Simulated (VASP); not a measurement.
Set up this calculation in VASP 6.6.1, as the native input.

- Task: relaxation of cell and atoms
- Functional: PBE
- Potentials or basis: VASP PAW PBE potentials, release 64 (Cs_sv, H)
- Cutoff: 600 eV
- k mesh: 7 × 7 × 6
- Occupations: gaussian, width 0.05 eV
- Spin: no spin polarisation
- Further INCAR settings: ALGO = Fast; EDIFF = 1e-06; IBRION = 2; EDIFFG = -0.02; NSW = 40; ISIF = 3

The structure of CsH lies in POSCAR:

```
CsH
1.0
    2.0542400000     -6.1471000000      0.0000000000
    2.0542400000      6.1471000000      0.0000000000
    0.0000000000      0.0000000000      4.9399300000
Cs H
2 2
Direct
    0.1229300000      0.8770700000      0.2500000000
    0.8770700000      0.1229300000      0.7500000000
    0.3789000000      0.6211000000      0.2500000000
    0.6211000000      0.3789000000      0.7500000000
```

The cell was built by a generator and needn't be a form met in nature.

These files were run (other wordings do the same):

INCAR

```
SYSTEM = CsH
PREC = Accurate
ENCUT = 600
EDIFF = 1E-6
ISMEAR = 0
SIGMA = 0.05
LREAL = .FALSE.
LASPH = .TRUE.
NELM = 100
ALGO = Fast
ISIF = 3
LWAVE = .FALSE.
LCHARG = .FALSE.
GGA = PE
IBRION = 2
NSW = 40
EDIFFG = -0.02
```

KPOINTS

```
Automatic mesh
0
G
  7 7 6
  0 0 0
```

Potentials or basis: VASP PAW PBE potentials, release 64 (Cs_sv, H).

The run is started by

```bash
$ cat potpaw_PBE.64/Cs_sv/POTCAR potpaw_PBE.64/H/POTCAR > POTCAR
$ mpirun -np 1 vasp_std > vasp.out
```

It gave:

```
Pressure after relaxing      : 0.0 GPa
Largest force after relaxing : 0.008 eV/Å
Band gap on the k mesh       : 2.57 eV, indirect (least direct gap 2.61 eV)
```

Caveat: the relaxation stopped at its first step, so nothing moved; spin-orbit coupling is left out, which moves the levels of the heavy elements; an odd mesh through Γ misses points on the zone boundary, where band edges often lie.

Wall time 3.4 min on 1 thread of Intel(R) Xeon(R) Platinum 8488C (Sapphire Rapids), with other jobs on the host, peak memory 0.4 GiB.
